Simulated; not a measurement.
The calculation used DFT PBE, scalar-relativistic, plane waves, PAW. Cutoff 420 eV, Γ-centred meshes of about 0.25 Å⁻¹ or finer for metals and 0.3 Å⁻¹ for insulators (2π included), Gaussian smearing. No spin polarisation.

This relaxed Mg₆ZrN cell comes from a structure search over trial cells.

```cif
data_structure
_symmetry_space_group_name_H-M 'P4/nmm:1'
_symmetry_Int_Tables_number 129
_cell_length_a 3.2341
_cell_length_b 3.2341
_cell_length_c 30.9792
_cell_angle_alpha 90.000
_cell_angle_beta 90.000
_cell_angle_gamma 90.000
_cell_volume 324.02
loop_
_atom_site_label
_atom_site_type_symbol
_atom_site_symmetry_multiplicity
_atom_site_Wyckoff_symbol
_atom_site_fract_x
_atom_site_fract_y
_atom_site_fract_z
_atom_site_occupancy
Mg1 Mg 2 c 0.50000 0.00000 0.60760 1
Mg2 Mg 2 c 0.00000 0.50000 0.53579 1
Mg3 Mg 2 c 0.00000 0.50000 0.82169 1
Mg4 Mg 2 c 0.50000 0.00000 0.75091 1
Mg5 Mg 2 c 0.00000 0.50000 0.67936 1
Mg6 Mg 2 c 0.00000 0.50000 0.10964 1
Zr1 Zr 2 c 0.00000 0.50000 0.96451 1
N1 N 2 c 0.00000 0.50000 0.03676 1
```

Question: Is it a true minimum?

Answer: As far as tested, yes. The phonons on a 2×2×1 q mesh of the computed 16-atom cell show no imaginary mode. (Phonon run: 10×10×1 k mesh, Gaussian smearing of 0.10 eV.) After random moves of the atoms it relaxes back. The optical modes at Γ run from 33 to 479 cm⁻¹, and the highest mode on the mesh lies at 491 cm⁻¹. Mg on its first site is surrounded by 12 Mg at 3.19–3.23 Å; Mg on its second site has 12 Mg at 3.19–3.23 Å; Zr is surrounded by 5 N at 2.24–2.29 Å, 8 Zr at 3.17–3.23 Å and 4 Mg at 3.24 Å; around N lie 5 Zr at 2.24–2.29 Å and 1 Mg at 2.26 Å; 4 more sites not described.

Phonons of metals hang on the k mesh and the smearing.

Wall-clock times, where recorded: PBE cell relaxation (16 atoms), 2.3 min on one thread; PBE phonon run, 30 min on 3 threads. They ran on Intel Xeon Platinum 8375C (Ice Lake). Launch command of the longer: `dft run input.yaml --threads 3 --pin off --max-ram 7680MiB --backend cpu --events-out ev --progress --plain --runs-dir out`. Each time covers all that its run computed. The hosts were shared, so the times are rough. The program was a development build.
